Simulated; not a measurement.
Method: PBE, scalar-relativistic; no spin polarisation; PAW, 420 eV, 10×10×8 k-mesh, Gaussian smearing of 0.05 eV. The datasets are the program's generated set soft_2.

The calculation on XSi2, where X is one element, gave:

```json
{
 "Space group": "P6/mmm (No. 191)",
 "Conventional cell": "a = 4.092 Å, b = 4.092 Å, c = 4.245 Å, α = 90.00°, β = 90.00°, γ = 120.00°",
 "Volume": "20.52 Å³/atom",
 "Band gap": "zero (metallic)",
 "Density of states at the Fermi level": "0.64 states/(eV·atom)",
 "Bader charges": "X 1.29; Si -0.65 e",
 "Formation energy from the elements (0 K, uncorrected)": "-0.31 eV/atom",
 "Bulk modulus (Birch–Murnaghan)": "55 GPa",
 "Pressure derivative B0′": "5.1"
}
```

Sites: X on 1a, Si on 2d.

**Question.** Which element is X?
A. Sc
B. Ti
C. Ca
D. K

**Answer.** C. X is Ca, so the compound is CaSi2.

This is a trial structure; measured cells of the compound in the Crystallography Open Database are in space group P-3m1.

Timing: 8 of the runs behind this (inputs of 3 atoms) took 4.8 to 12 s of wall time each (median 5.7 s), on 2 threads of Arm Neoverse V2. The hosts were shared, so the times are rough. The program was a development build.
